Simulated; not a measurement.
All numbers below come from DFT PBE, scalar-relativistic, plane waves, PAW. Cutoff 420 eV, Γ-centred meshes of about 0.25 Å⁻¹ or finer for metals and 0.3 Å⁻¹ for insulators (2π included), Gaussian smearing. No spin polarisation.

Temperature and zero-point effects are left out.

Two relaxed structures of SiSn7:

A.

```yaml
crystal:
  lattice:
    - [6.06760, 0.00000, 0.00000]
    - [0.00000, 6.06760, 0.00000]
    - [0.00000, 0.00000, 6.06760]
  atoms:
    - { symbol: Si, position: [0.00000, 0.00000, 0.00000] }
    - { symbol: Sn, position: [0.00000, 0.50000, 0.50000] }
    - { symbol: Sn, position: [0.50000, 0.00000, 0.50000] }
    - { symbol: Sn, position: [0.50000, 0.50000, 0.00000] }
    - { symbol: Sn, position: [0.50000, 0.00000, 0.00000] }
    - { symbol: Sn, position: [0.00000, 0.50000, 0.00000] }
    - { symbol: Sn, position: [0.00000, 0.00000, 0.50000] }
    - { symbol: Sn, position: [0.50000, 0.50000, 0.50000] }
```

B.

```yaml
crystal:
  lattice:
    - [6.41979, 0.00000, 0.00000]
    - [-3.20989, 5.55970, 0.00000]
    - [0.00000, 0.00000, 6.03666]
  atoms:
    - { symbol: Si, position: [0.00000, 0.00000, 0.00000] }
    - { symbol: Sn, position: [0.50000, 0.00000, 0.50000] }
    - { symbol: Sn, position: [0.00000, 0.50000, 0.50000] }
    - { symbol: Sn, position: [0.50000, 0.50000, 0.50000] }
    - { symbol: Sn, position: [0.00000, 0.00000, 0.50000] }
    - { symbol: Sn, position: [0.50000, 0.00000, 0.00000] }
    - { symbol: Sn, position: [0.00000, 0.50000, 0.00000] }
    - { symbol: Sn, position: [0.50000, 0.50000, 0.00000] }
```

Task: Which form is favoured at zero pressure, and by what margin per atom?

Result: B is lower, by 48 meV/atom. A has space group Pm-3m (No. 221), 27.9 Å³/atom and no gap on its mesh; B has space group P6/mmm (No. 191), 26.9 Å³/atom and no gap. Counting Sn atoms around Si (those within 1.25 times the shortest such distance or 1.15 times the sum of covalent radii, 1.27 where that leaves under three; the shortest distance is added where it exceeds 1.18 times the sum of covalent radii), A has Si 6 from 3.0 Å and B has Si 8 from 3.0 Å. The denser one is the lower, and pressure would at first widen the difference. Even the lower one lies +0.16 eV/atom against the reference forms of the elements (uncorrected), so neither is stable at this level. Both come from trial cells of a structure search, whose lowest cell (P-43m, 34.4 Å³/atom) lies 96 meV/atom below the lower of the two.

Cells relaxed within their symmetry can be saddle points. Some candidate types were left out of the draw beforehand, so a known form may be missing.

Cost: 3 of the runs behind this (PBE cell relaxation; inputs of 8 atoms) took 89 s to 2.2 min of wall time each, on one thread of Intel Xeon Platinum 8259CL (Skylake/Cascade Lake). Launch command: `dft run input.yaml --threads 1 --pin off --max-ram 2560MiB --backend cpu --events-out ev --progress --plain --runs-dir out`. The hosts were shared with other jobs. The program was a development build.
